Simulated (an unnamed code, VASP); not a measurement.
HOs in VASP and in the unnamed code

```
H Os
1.0
     3.13264    0.00000    0.00000
    -1.56632    2.71295    0.00000
     0.00000    0.00000    5.01682
H Os
2 2
Cartesian
  0.0000 1.8086 0.0000
  1.5663 0.9043 2.5084
  0.0000 1.8086 1.9169
  1.5663 0.9043 4.4253
```

Alike in both runs: task relaxation of cell and atoms; functional PBE; k mesh 6 × 6 × 4; occupations gaussian, width 0.1 eV; no spin polarisation.

|  | VASP | unnamed code |
| --- | --- | --- |
| version | VASP 6.6.1 | unnamed code |
| potentials or method | VASP PAW PBE potentials, release 64 (H, Os) | scalar-relativistic, plane waves, PAW |
| plane-wave cutoff (eV) | 600 | 420 |
| valence electrons in the cell | 18 | 34 |

```csv
,VASP,unnamed code,unnamed code less VASP
"gap on the k mesh at the Fermi level, each at its own relaxed structure (eV)",none,none,-
relaxed volume (Å³/atom),8.92,8.88,-0.035
relaxed cell length with the largest relative difference (Å),4.704,4.692,-0.0121
energy change over the relaxation (meV/atom),-212,-219,-7.1
```

A gap of «none» marks a metal or a gap that the smearing closes. The two sets of potentials don't hold the same shells in valence.

Caveats: the k mesh is coarse (spacing up to 0.39 Å⁻¹), so the values aren't converged; the volume moved by over 15 % (VASP). The runs have no spin-orbit coupling, so splittings on Os are missing.

How long it took:

- unnamed code: 9.3 s of wall time on 1 thread of an Arm Neoverse V2, started by `dft run input.yaml --threads 1 --pin off --max-ram 2560MiB --backend cpu --events-out ev --progress --plain --runs-dir out`.

Each run was timed once on a shared host, so it is rough. The unnamed code's time covers its whole relaxation, of 6 steps. The unnamed code was a development build. These times show the scale of the cost.
